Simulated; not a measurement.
**Mg started on a Si site and a Si vacancy, 5.34 Å apart at the start in zincblende SiC, 63 atoms, charge 0**

Method: DFT, PBEsol, PAW, plane waves.

Input file:

```yaml
crystal:
  lattice:
    - [8.713706, 0.000000, 0.000000]
    - [0.000000, 8.713706, 0.000000]
    - [0.000000, 0.000000, 8.713706]
  atoms:
    - { symbol: Si, position: [0.997749, 0.999501, 0.997126] }
    - { symbol: Si, position: [0.001389, 0.997034, 0.499514] }
    - { symbol: Si, position: [0.001259, 0.498183, 0.998653] }
    - { symbol: Si, position: [0.000710, 0.503406, 0.497174] }
    - { symbol: Si, position: [0.501810, 0.998937, 0.999405] }
    - { symbol: Si, position: [0.497617, 0.001026, 0.502222] }
    - { symbol: Si, position: [0.501343, 0.503313, 0.993737] }
    - { symbol: Si, position: [0.249704, 0.248463, 0.504855] }
    - { symbol: Si, position: [0.250899, 0.750538, 0.998856] }
    - { symbol: Si, position: [0.251674, 0.750210, 0.502292] }
    - { symbol: Si, position: [0.748229, 0.248498, 0.999640] }
    - { symbol: Si, position: [0.746897, 0.249432, 0.503551] }
    - { symbol: Si, position: [0.750017, 0.753749, 0.000784] }
    - { symbol: Si, position: [0.751663, 0.755397, 0.497929] }
    - { symbol: Si, position: [0.247541, 0.997033, 0.253236] }
    - { symbol: Si, position: [0.247120, 0.997477, 0.747995] }
    - { symbol: Si, position: [0.253692, 0.499764, 0.249666] }
    - { symbol: Si, position: [0.244744, 0.501648, 0.752235] }
    - { symbol: Si, position: [0.748613, 0.997490, 0.247465] }
    - { symbol: Si, position: [0.750408, 0.001110, 0.751238] }
    - { symbol: Si, position: [0.751893, 0.500203, 0.248770] }
    - { symbol: Si, position: [0.747382, 0.502389, 0.753484] }
    - { symbol: Si, position: [0.002319, 0.249398, 0.243449] }
    - { symbol: Si, position: [0.999910, 0.251135, 0.747443] }
    - { symbol: Si, position: [0.001787, 0.748410, 0.247081] }
    - { symbol: Si, position: [0.002694, 0.748031, 0.750183] }
    - { symbol: Si, position: [0.498419, 0.247754, 0.249419] }
    - { symbol: Si, position: [0.496980, 0.248180, 0.751177] }
    - { symbol: Si, position: [0.499087, 0.749541, 0.250549] }
    - { symbol: Si, position: [0.498665, 0.744732, 0.749263] }
    - { symbol: Mg, position: [0.501500, 0.501486, 0.500258] }
    - { symbol: C, position: [0.124272, 0.126924, 0.123743] }
    - { symbol: C, position: [0.130807, 0.122843, 0.623454] }
    - { symbol: C, position: [0.125665, 0.624315, 0.126564] }
    - { symbol: C, position: [0.128567, 0.624079, 0.627270] }
    - { symbol: C, position: [0.624775, 0.123171, 0.126077] }
    - { symbol: C, position: [0.627830, 0.132483, 0.626359] }
    - { symbol: C, position: [0.624748, 0.627656, 0.125993] }
    - { symbol: C, position: [0.624694, 0.628406, 0.623667] }
    - { symbol: C, position: [0.372719, 0.372362, 0.128904] }
    - { symbol: C, position: [0.376033, 0.376224, 0.622167] }
    - { symbol: C, position: [0.375211, 0.877064, 0.123720] }
    - { symbol: C, position: [0.377134, 0.873656, 0.626776] }
    - { symbol: C, position: [0.874027, 0.375412, 0.128653] }
    - { symbol: C, position: [0.873036, 0.373274, 0.626827] }
    - { symbol: C, position: [0.871229, 0.875898, 0.127391] }
    - { symbol: C, position: [0.875307, 0.877525, 0.623081] }
    - { symbol: C, position: [0.372093, 0.126462, 0.377492] }
    - { symbol: C, position: [0.371668, 0.126588, 0.875333] }
    - { symbol: C, position: [0.372131, 0.625197, 0.379882] }
    - { symbol: C, position: [0.379473, 0.626355, 0.873931] }
    - { symbol: C, position: [0.874055, 0.128208, 0.375640] }
    - { symbol: C, position: [0.876723, 0.124312, 0.873444] }
    - { symbol: C, position: [0.873462, 0.626148, 0.378524] }
    - { symbol: C, position: [0.875972, 0.627891, 0.873198] }
    - { symbol: C, position: [0.123540, 0.367799, 0.375002] }
    - { symbol: C, position: [0.123311, 0.376030, 0.873208] }
    - { symbol: C, position: [0.124947, 0.875060, 0.376855] }
    - { symbol: C, position: [0.126526, 0.875699, 0.870016] }
    - { symbol: C, position: [0.620924, 0.378236, 0.373431] }
    - { symbol: C, position: [0.623561, 0.374344, 0.871521] }
    - { symbol: C, position: [0.629257, 0.876129, 0.373334] }
    - { symbol: C, position: [0.628679, 0.878071, 0.877813] }
  symmetry: { detect: false }
kpoints:
  mp_grid: { grid: [1, 1, 1], shift: [0.25, 0.25, 0.25] }
hamiltonian:
  xc: pbesol
scf:
  occupations: { method: fermi_dirac, width: 0.01 }
relax:
  f_tol: 0.03
  max_steps: 80
  escape_saddle: false
  adjacent_minimum: "off"
output:
  forces: true
  eigenvalues: true
  populations: true
```

Launch command:

```sh
dft run in.yaml --threads 8 --pin off --max-ram 13300MiB --runs-dir r --events-out ev --progress --plain
```

Output (machine lines and repeated set-up lines are left out; […] marks rows cut from tables):

```
Pseudopotentials: kind: paw
Functional definition: PBEsol
  exchange = pbesol_x
  correlation = pbesol_c
Crystal: 63 atoms, lattice volume = 661.620 Å³
Basis set: ecut = 420 eV, 13037 PW (Γ), exchange–correlation on 120×120×120 points (8 copies of the dense FFT grid, shifted against one another)
Bands: 192, of which v1, the nominal top of the filled ones, is band 129 counted from 1 (128 counted from 0)
Symmetry: 1 space group operations
k-points: 1
Non-local potential: Si, projectors of the file, l = 0: 2, l = 1: 2, l = 2: 2
Non-local potential: Mg, projectors of the file, l = 0: 3, l = 1: 2, l = 2: 1
Non-local potential: C, projectors of the file, l = 0: 2, l = 1: 2, l = 2: 1
PAW form: soft (Blöchl's): semilocal exchange-correlation on the pseudo side does not see the compensation charge
PAW frozen core: Si, regenerated for the run's functional, and the local potential with it (the file was generated under x = pbe(κ = 0.804, μ = 0.2195149727645171), c = pbe(β = 0.06672455060314922))
PAW frozen core: Mg, regenerated for the run's functional, and the local potential with it (the file was generated under x = pbe(κ = 0.804, μ = 0.2195149727645171), c = pbe(β = 0.06672455060314922))
PAW frozen core: C, regenerated for the run's functional, and the local potential with it (the file was generated under x = pbe(κ = 0.804, μ = 0.2195149727645171), c = pbe(β = 0.06672455060314922))
PAW one-centre angular grid: Si, 110 points (default); XC on 64 Gauss nodes
[…]
Initial density: superposition of atomic densities (neutral atoms: chi_scale 0, normalization atom), corrected by the library's trained network
Initial wavefunctions: pseudopotential atomic-orbital guess
Functional: x = pbesol(κ = 0.804, μ = 0.12345679012345678), c = pbesol(β = 0.046)
SCF iter   1: F=—  HF=-28452.098350 eV  |F-HF|=—  |Δ(HF+E_count)|=         —  Δρ=2.00e-2  dr2=8.59e0  ethr=1.77e-3  ⟨swp⟩=6.0  Hψ=868  notcnv=0  defer=28
[…]
SCF iter   2: F=—  HF=-28451.465240 eV  |F-HF|=—  |Δ(HF+E_count)|=   6.33e-1  Δρ=2.56e-2  dr2=9.41e0  ethr=1.77e-3  ⟨swp⟩=2.0  Hψ=226  notcnv=0  defer=54
[…]
SCF 1 converged in 13 iterations: F = -28450.949715 eV  dr2 = 1.53e-7
[…]
relax step   1: F+E_penalty+E_count = -28450.94971537 eV  Δ(F+E_penalty+E_count) = +0.000e0 eV  max|allowed force component| = 3.322e0 eV/Å  Δτ_max = 0.0000 Å  (13 SCF iters, dr2 threshold 2.25e-5 eV, accepted)
Initial density: handed on by an earlier stage of this run
Initial wavefunctions: those handed on with the density
[…]
[…]
[…]
relax step   2: F+E_penalty+E_count = -28453.70591815 eV  Δ(F+E_penalty+E_count) = -2.756e0 eV  max|allowed force component| = 1.895e0 eV/Å  Δτ_max = 0.1338 Å  (11 SCF iters, dr2 threshold 1.00e-4 eV, accepted)
[…]
relax step   3: F+E_penalty+E_count = -28454.64399020 eV  Δ(F+E_penalty+E_count) = -9.381e-1 eV  max|allowed force component| = 6.499e-1 eV/Å  Δτ_max = 0.2000 Å  (10 SCF iters, dr2 threshold 1.00e-4 eV, accepted)
[…]
relax step   4: F+E_penalty+E_count = -28454.81620910 eV  Δ(F+E_penalty+E_count) = -1.722e-1 eV  max|allowed force component| = 2.064e-1 eV/Å  Δτ_max = 0.0993 Å  (11 SCF iters, dr2 threshold 4.97e-5 eV, accepted)
[…]
relax step   5: F+E_penalty+E_count = -28454.82890415 eV  Δ(F+E_penalty+E_count) = -1.270e-2 eV  max|allowed force component| = 7.865e-2 eV/Å  Δτ_max = 0.0214 Å  (10 SCF iters, dr2 threshold 4.30e-6 eV, accepted)
[…]
relax step   6: F+E_penalty+E_count = -28454.82423574 eV  Δ(F+E_penalty+E_count) = +4.668e-3 eV  max|allowed force component| = 1.187e-1 eV/Å  Δτ_max = 0.0239 Å  (14 SCF iters, rejected (line search))
[…]
preconditioner: auto → Resta (q_TF=auto, 2.332 Å⁻¹)  ε∞=4.8  [insulator: Δε(μ)=0.036 eV  Ē_g=11.676 eV  σ=0.010 eV  W_gap=0.72  n_scr=146 (ndim 8)  ℏωp=22.8 eV  f_vac=0.000  D(μ)=48.15/eV (n_scr^D=514)  ε∞_Penn≈4.8]
relax step   7: F+E_penalty+E_count = -28454.83025962 eV  Δ(F+E_penalty+E_count) = -1.355e-3 eV  max|allowed force component| = 4.601e-2 eV/Å  Δτ_max = 0.0120 Å  (12 SCF iters, accepted)
preconditioner: auto → Kerker (q_TF=auto, 2.332 Å⁻¹)  [metal: Δε(μ)=0.019 eV  Ē_g=11.677 eV  σ=0.010 eV  W_gap=0.44  n_scr=146 (ndim 8)  ℏωp=22.8 eV  f_vac=0.000  D(μ)=80.77/eV (n_scr^D=1188)]
preconditioner: auto → Resta (q_TF=auto, 2.332 Å⁻¹)  ε∞=4.8  [insulator: Δε(μ)=0.045 eV  Ē_g=11.677 eV  σ=0.010 eV  W_gap=0.81  n_scr=146 (ndim 8)  ℏωp=22.8 eV  f_vac=0.000  D(μ)=33.84/eV (n_scr^D=304)  ε∞_Penn≈4.8]
[…]
SCF 8 converged in 12 iterations: F = -28454.825747 eV  dr2 = 7.98e-9
  greatest PAW one-centre occupation: 1.000 electrons in one spin orbital (limit 2), on the Mg atom at site 30 (counted from 0), in its partial waves of l = 1
relax step   8: F+E_penalty+E_count = -28454.82574663 eV  Δ(F+E_penalty+E_count) = +4.513e-3 eV  max|allowed force component| = 1.517e-1 eV/Å  Δτ_max = 0.0131 Å  (12 SCF iters, rejected (line search))
[…]
preconditioner: auto → Resta (q_TF=auto, 2.332 Å⁻¹)  ε∞=4.8  [insulator: Δε(μ)=0.030 eV  Ē_g=11.676 eV  σ=0.010 eV  W_gap=0.63  n_scr=146 (ndim 8)  ℏωp=22.8 eV  f_vac=0.000  D(μ)=59.69/eV (n_scr^D=738)  ε∞_Penn≈4.8]
[…]
preconditioner: auto → Kerker (q_TF=auto, 2.332 Å⁻¹)  [metal: Δε(μ)=0.020 eV  Ē_g=11.676 eV  σ=0.010 eV  W_gap=0.45  n_scr=146 (ndim 8)  ℏωp=22.8 eV  f_vac=0.000  D(μ)=79.51/eV (n_scr^D=1140)]
[…]
preconditioner: auto → Resta (q_TF=auto, 2.332 Å⁻¹)  ε∞=4.8  [insulator: Δε(μ)=0.032 eV  Ē_g=11.676 eV  σ=0.010 eV  W_gap=0.66  n_scr=146 (ndim 8)  ℏωp=22.8 eV  f_vac=0.000  D(μ)=56.53/eV (n_scr^D=690)  ε∞_Penn≈4.8]
[…]
SCF iter   9: F=—  HF=-28454.831136 eV  |F-HF|=—  |Δ(HF+E_count)|=   2.04e-7  Δρ=4.96e-6  dr2=3.67e-7  ethr=2.34e-9  ⟨swp⟩=2.0  Hψ=136  notcnv=0  defer=57
SCF iter  10: F=-28454.831136 eV  HF=-28454.831136 eV  |F-HF|=5.73e-8  |Δ(HF+E_count)|=   2.84e-8  Δρ=1.94e-6  dr2=6.48e-8  ethr=3.88e-11  ⟨swp⟩=11.0  Hψ=955  notcnv=0
SCF 9 converged in 10 iterations: F = -28454.831136 eV  dr2 = 6.48e-8
relax step   9: F+E_penalty+E_count = -28454.83113560 eV  Δ(F+E_penalty+E_count) = -8.760e-4 eV  max|allowed force component| = 1.524e-2 eV/Å  Δτ_max = 0.0057 Å  (10 SCF iters, accepted)
SCF converged after 10 iterations
Free energy (F): -28454.831136 eV
Harris-Foulkes:  -28454.831136 eV  (|F-HF|=5.73e-8)
Internal energy: -28454.809462 eV  (E = F + TS)
E sigma→0 (E₀):  -28454.820299 eV
Entropy (-TS):   -0.021673 eV (-0.344 meV/atom)
Fermi energy:    9.294478 eV
--- Per-component energies (eV) ---
  E_band       = 485.839136
  E_kinetic    = 4312.182607
  E_local      = -5334.786372  (includes V_loc(G=0)·N_el)
  E_nonlocal   = 1719.294252
  E_hartree    = 1766.204570
  E_xc         = -3261.778096
  E_vxc        = -3428.685501  (∫ρ·V_xc dr)
  E_paw        = -18299.868807  (= ΣΔE_a)
  E_vpaw       = -314.578764  (= ΣTr[D̂ρ^β])
  E_aug_tail   = 0.000358  (compensation charges beyond the density's cutoff)
  E_ewald      = -9357.738873
  E_core_change = 1.680898  (= ΣΔE_core)
  E_smearing   = -0.021673  (= −TS)
  E_closure    = -0.000000  (closes the sum)
  Σ components = -28454.831136   (vs F -28454.831136, Δ=0.00e0)
--- Forces (eV/Å), atoms counted from 1 ---
  atom   1  Si    -0.00059498     0.00045711    -0.00159588
  atom   2  Si    -0.00168822     0.00134176    -0.00514206
  atom   3  Si    -0.00086274     0.00086065     0.00113977
  atom   4  Si    -0.00217706     0.00010930    -0.00191334
  atom   5  Si     0.00325490    -0.00111381    -0.00036317
  atom   6  Si     0.00145178     0.00041043    -0.00202042
  atom   7  Si    -0.00017858     0.00254195    -0.00587549
  atom   8  Si    -0.00008831    -0.00292821    -0.00226136
  atom   9  Si    -0.00013475    -0.00078793    -0.00084362
  atom  10  Si    -0.00503571    -0.00138769     0.00134122
  atom  11  Si    -0.00102658     0.00168259     0.00111464
  atom  12  Si    -0.00016512    -0.00059556    -0.01023860
  atom  13  Si     0.00206407     0.00219668    -0.00181673
  atom  14  Si     0.00080996    -0.00143125    -0.00030470
  atom  15  Si    -0.00198354    -0.00145662     0.00375286
  atom  16  Si    -0.00071341     0.00046042     0.00282566
  atom  17  Si    -0.00701279     0.00729726    -0.00512826
  atom  18  Si    -0.00073400     0.00366578    -0.00262575
  atom  19  Si    -0.00072638     0.00099089     0.00187566
  atom  20  Si     0.00083459     0.00169535     0.00172959
  atom  21  Si     0.00032771    -0.00504737     0.00109177
  atom  22  Si     0.00020489     0.00384102     0.00015727
  atom  23  Si    -0.00022322     0.00165128    -0.00162408
  atom  24  Si    -0.00048021    -0.00035096     0.00360379
  atom  25  Si     0.00069516    -0.00173938     0.00111680
  atom  26  Si     0.00042666     0.00162738     0.00162032
  atom  27  Si    -0.00260460    -0.00289474     0.00044928
  atom  28  Si     0.00788268    -0.00288434    -0.00316617
  atom  29  Si     0.00585597     0.00023391    -0.00368868
  atom  30  Si     0.00236588    -0.00195357    -0.00037048
  atom  31  Mg     0.00793523    -0.00438383    -0.00578856
  atom  32  C     -0.00158300     0.00320289     0.00160843
  atom  33  C      0.00367130     0.00139415    -0.00266697
  atom  34  C      0.00265441    -0.00393357     0.00119094
  atom  35  C      0.00359571    -0.00214143     0.00126747
  atom  36  C     -0.00409212     0.00171690     0.00121485
  atom  37  C     -0.00130113    -0.00016402     0.00528204
  atom  38  C     -0.00006466     0.00372258     0.00057625
  atom  39  C     -0.00151769     0.00029392    -0.00008571
  atom  40  C     -0.00022854     0.00031045     0.00488064
  atom  41  C     -0.00599257    -0.00024891     0.00261786
  atom  42  C     -0.00156943    -0.00017061    -0.00094246
  atom  43  C     -0.00067870    -0.00130887     0.00003487
  atom  44  C     -0.00023308     0.00275175     0.00013048
  atom  45  C      0.00260909    -0.00105396     0.00237115
  atom  46  C     -0.00103474     0.00368710     0.00087964
  atom  47  C     -0.00090436    -0.00150764    -0.00168070
  atom  48  C     -0.00292457    -0.00031019    -0.00011922
  atom  49  C     -0.00546011     0.00033931    -0.00093210
  atom  50  C     -0.00469957    -0.00584292    -0.00820881
  atom  51  C      0.00259305    -0.00314852    -0.00061136
  atom  52  C      0.00371706    -0.00569228     0.00310507
  atom  53  C     -0.00138894     0.00112186     0.00216206
  atom  54  C      0.00111872     0.00112560     0.00057601
  atom  55  C     -0.00049413    -0.00161932    -0.00044377
  atom  56  C     -0.00053619    -0.00031816     0.00067354
  atom  57  C     -0.00136318    -0.00253783    -0.00046698
  atom  58  C      0.00310830    -0.00243854     0.00259767
  atom  59  C      0.00261846    -0.00085189    -0.00108113
  atom  60  C      0.00588228     0.00904005     0.01523773
  atom  61  C     -0.00305258     0.00209468     0.00017518
  atom  62  C     -0.00144222    -0.00070162     0.00113721
  atom  63  C      0.00124542     0.00102257     0.00239672
  max |Σ_I F_I| component: 7.21e-5 eV/Å
--- Band table (eV) ---
  k-point 0: bands = ["-63.3902", "-30.3581", "-30.3507", "-30.3326", "-6.0403", "-5.3454", "-5.3021", "-5.0316", "-4.5809", "-4.4975", "-4.2561", "-3.8166", "-3.7855", "-3.7107", "-3.5135", "-3.1798", "-3.1595", "-3.1471", "-3.0112", "-2.9510", "-2.8365", "-2.6713", "-2.4934", "-2.3046", "-2.1526", "-1.9996", "-1.7950", "-1.7599", "-1.7278", "-1.6101", "-1.6056", "-1.5247", "-1.5195", "-1.3949",  …
--- Relaxed structure (9 steps of the walk, 7 accepted, 0 SCFs on fresh bases) ---
  F+E_penalty+E_count = -28454.83113560 eV   max|allowed force component| = 1.524e-2 eV/Å
  atoms:
    - { symbol: Si, position: [0.9990887592619633, 0.9993233805185094, 0.9974839219080479] }
    - { symbol: Si, position: [-0.0005555311754705749, 1.0005227147443418, 0.5006742430737606] }
    - { symbol: Si, position: [-0.00045770409939639066, 0.5014349886789884, 1.0039513275943328] }
    - { symbol: Si, position: [-0.0010090205841161671, 0.500230399396355, 0.5002859149998864] }
    - { symbol: Si, position: [0.5011806895469659, 0.9992220554958874, 1.0037061409101866] }
    - { symbol: Si, position: [0.49981377346579076, -0.0006614365221909458, 0.5003173813638175] }
    - { symbol: Si, position: [0.49983328554531803, 0.5000236633281856, 0.999244579482156] }
    - { symbol: Si, position: [0.24949247768442176, 0.2496109013923302, 0.5016736474647727] }
    - { symbol: Si, position: [0.24983486274128652, 0.750124435323285, 0.9998210506715024] }
    - { symbol: Si, position: [0.2504235621772399, 0.7511200957084062, 0.49907711841662195] }
    - { symbol: Si, position: [0.7500999985700262, 0.2498455173327724, 0.9995642894681088] }
    - { symbol: Si, position: [0.7492366512920068, 0.2511749719045626, 0.49952595983240106] }
    - { symbol: Si, position: [0.7495792454381637, 0.7500072004744516, 0.0011607676746527172] }
    - { symbol: Si, position: [0.7499010587136312, 0.7501966730495492, 0.5030507491456498] }
    - { symbol: Si, position: [0.2541770863821938, 1.000786734350408, 0.24980371761855186] }
    - { symbol: Si, position: [0.24708627584851617, 0.9989849656180244, 0.7488592771274696] }
    - { symbol: Si, position: [0.24685840120179686, 0.5024459681166993, 0.24993398618520155] }
    - { symbol: Si, position: [0.25354983392841063, 0.4990877177448986, 0.7504418586275534] }
    - { symbol: Si, position: [0.7499880807465696, 0.999637299047363, 0.2500497211675674] }
    - { symbol: Si, position: [0.7499361422044434, -0.0004284885191320056, 0.7498447197220183] }
    - { symbol: Si, position: [0.7501374353942261, 0.49928137987576837, 0.2488459944072103] }
    - { symbol: Si, position: [0.749398537829849, 0.5030148871671328, 0.7498581370686586] }
    - { symbol: Si, position: [0.000569482635740924, 0.2543884638577951, 0.25023217884973725] }
    - { symbol: Si, position: [0.9984730080283061, 0.24760995007802888, 0.7484923932414638] }
    - { symbol: Si, position: [-0.0007173316223363576, 0.7502592029327411, 0.2500338523220285] }
    - { symbol: Si, position: [-0.0008224061125342306, 0.7503788396886366, 0.7499526470902717] }
    - { symbol: Si, position: [0.5022170467854087, 0.24554153688457908, 0.248206682288956] }
    - { symbol: Si, position: [0.4984934317760418, 0.25387684378265746, 0.7509834112357215] }
    - { symbol: Si, position: [0.4988991327351672, 0.7504763746564845, 0.24965956810120637] }
    - { symbol: Si, position: [0.5026034597229555, 0.7496278181093935, 0.7495534383641141] }
    - { symbol: Mg, position: [0.5006540423620156, 0.5010110578089468, 0.4979595360815557] }
    - { symbol: C, position: [0.11244216021411811, 0.1126566193385176, 0.13746150647244568] }
    - { symbol: C, position: [0.1232267959549253, 0.12362867753880998, 0.6243296273282155] }
    - { symbol: C, position: [0.12318813500011506, 0.6265848413719906, 0.12396082428098468] }
    - { symbol: C, position: [0.1235796991986135, 0.6265224800284522, 0.6245728230257859] }
    - { symbol: C, position: [0.6267002931806549, 0.1226158894135649, 0.1230872506794994] }
    - { symbol: C, position: [0.6256575873169085, 0.1241277780655662, 0.6248547749961019] }
    - { symbol: C, position: [0.6255283378896067, 0.6260164867752347, 0.1256409137925049] }
    - { symbol: C, position: [0.6365398585180198, 0.6367319397050103, 0.6362689974058574] }
    - { symbol: C, position: [0.3886517003190695, 0.3887185396398566, 0.14127026046431582] }
    - { symbol: C, position: [0.36307116145303264, 0.36316238745964474, 0.636290299849347] }
    - { symbol: C, position: [0.37534420285592013, 0.8763993315400312, 0.12359672725783699] }
    - { symbol: C, position: [0.37558130925140676, 0.8745195579245966, 0.6252122976923816] }
    - { symbol: C, position: [0.8764634011385934, 0.37533477509768226, 0.12347361315166853] }
    - { symbol: C, position: [0.8736359000927906, 0.37598419134095773, 0.6249847227135669] }
    - { symbol: C, position: [0.8744969944591893, 0.8746899301585336, 0.12544910526264974] }
    - { symbol: C, position: [0.8765838405331997, 0.8770655874515676, 0.6246807715096224] }
    - { symbol: C, position: [0.37575469602654515, 0.12488858158183096, 0.376025105346342] }
    - { symbol: C, position: [0.38925493060718735, 0.1085079033283534, 0.8624246073018492] }
    - { symbol: C, position: [0.3606767144755039, 0.6403091751249554, 0.3616663287009935] }
    - { symbol: C, position: [0.37550764833717587, 0.6259835936365841, 0.8756853017780026] }
    - { symbol: C, position: [0.876010835920848, 0.12367371097238276, 0.3752166229715901] }
    - { symbol: C, position: [0.8744874587787087, 0.12482033926193893, 0.8746280736233726] }
    - { symbol: C, position: [0.8746451922248525, 0.6254590948973674, 0.3750948805192284] }
    - { symbol: C, position: [0.875907836386755, 0.6257805343980045, 0.8758601509900392] }
    - { symbol: C, position: [0.12487585077523362, 0.37600454557192464, 0.37642144927764054] }
    - { symbol: C, position: [0.10814756862336836, 0.3897722848141095, 0.8619098442556561] }
    - { symbol: C, position: [0.12208612216167652, 0.8775514057397827, 0.3748187315173796] }
    - { symbol: C, position: [0.12459034797683681, 0.8745472297427898, 0.8749351233258853] }
    - { symbol: C, position: [0.638882543428416, 0.3600938868615193, 0.35928637317096707] }
    - { symbol: C, position: [0.6258184148231496, 0.37578549871080674, 0.8758239593056237] }
    - { symbol: C, position: [0.6253837042889647, 0.8752273019846961, 0.37529895484657344] }
    - { symbol: C, position: [0.625404989364013, 0.8759687884970786, 0.8754407656808902] }
--- Löwdin populations: 63 sites ---
  site symbol       q [e]
     0     Si      2.9486
     1     Si      2.9566
[…]
    61      C      4.9500
    62      C      4.9298
  spilling = 0.010013 (of n_electrons = 258.000000)
```

Total energies depend on the potentials used, so only differences within one code and one set of settings carry meaning.

One k point and one spin start were run, so the state needn't be the lowest, and an added charge can sit in a band of the host.

Time: 48 s of wall time on 8 threads of a Platinum 8259CL processor, on a host shared with other runs; peak host memory 1.2 GiB.

Hardware used: 8 threads of Intel Xeon Platinum 8259CL. The machine was shared, and the program was a development build.
